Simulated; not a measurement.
## Structures of RbAu3: which is lowest?

Plane-wave DFT with scalar-relativistic PAW potentials, cutoff 420 eV, Γ-centred meshes chosen by cell and gap, Gaussian smearing with energies taken to zero width. Every cell was relaxed (cell and atoms) in a run of its own, within the symmetry of its start. Functional: PBE.

Relaxed structures (starts from databases or built by putting these elements on another compound's sites):
A. Pm-3m, 4 atoms in the computed cell, a = 4.540 Å; sites (symmetry × multiplicity) Rb m-3m × 1, Au 4/mm.m × 3; start: built
B. Fm-3m, 4 atoms in the computed cell, a = 7.284 Å; sites (symmetry × multiplicity) Rb m-3m × 4, Au -43m × 8 + m-3m × 4; start: built

Problem. Rank them by energy. Could pressure change the order?

Solution.
```tsv
structure	group	E − E(lowest) (meV/atom)	V (Å³/atom)	gap on mesh (eV)
A	Pm-3m	0.0	23.40	0.00
B	Fm-3m	12.6	24.15	0.00
```

A is lowest, 13 meV/atom under B. The lowest is also the densest of these, so pressure wouldn't bring one of the others in at first order. Other structures may lie lower than all of these, and vibrations aren't counted.

Spin-orbit coupling is left out, which matters for the bands of heavy elements.

Time and hardware: of two timed runs behind this (PBE cell relaxation; inputs of 4 atoms), the shorter needed 21 s of wall time and the longer 31 s, on one thread of Intel Xeon 6975P-C (Granite Rapids). The hosts were shared with other jobs. The program was a development build.
